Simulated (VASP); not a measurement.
A run of VASP 6.6.1 is set up as follows.

Contents of INCAR:

```
PREC = Accurate ; ENCUT = 520
EDIFF = 1E-6 ; ISMEAR = 0
SIGMA = 0.05 ; LREAL = False
LASPH = True ; NELM = 150
ALGO = Normal ; ISIF = 2
LWAVE = False ; LCHARG = False
LMAXMIX = 6 ; LDAU = True
LDAUTYPE = 2 ; LDAUL = 3 2 -1
LDAUU = 8 8 0 ; LDAUJ = 0 0 0
LDAUPRINT = 1 ; GGA = PS
NBANDS = 28
```

KPOINTS

```
Automatic mesh
0
Gamma
  5 5 5
```

Contents of POSCAR:

```
NdCoO3
1.0
    3.7699968800      0.0000000000      0.0000000000
    0.0000000000      3.7699968800      0.0000000000
    0.0000000000      0.0000000000      3.7699968800
Nd Co O
1 1 3
Direct
    0.0000000000      0.0000000000      0.0000000000
    0.5000000000      0.5000000000      0.5000000000
    0.0000000000      0.5000000000      0.5000000000
    0.5000000000      0.5000000000      0.0000000000
    0.5000000000      0.0000000000      0.5000000000
```

Potentials or basis: VASP PAW PBE potentials, release 64 (Nd, Co, O).

Run with:

```bash
$ cat potpaw_PBE.64/Nd/POTCAR potpaw_PBE.64/Co/POTCAR potpaw_PBE.64/O/POTCAR > POTCAR
$ mpirun -np 1 vasp_std > vasp.out
```

(1) Predict the band gap on the k mesh.

(2) Predict the pressure.

Results:

(1) none (metal or under the smearing width).

(2) -10.2 GPa.

Caveat: the PAW data sets were made with another functional, which shifts forces and pressure a little; an odd number of electrons without spin polarisation forces a metal; a magnetic or distorted state may lie lower; the run has no spin polarisation; U without spin polarisation on a metal has little footing.

The PBEsol+U single point behind this (5 atoms in its input) took 52 s on one MPI rank of Intel Xeon Platinum 8488C (Sapphire Rapids). The host was shared with other jobs.
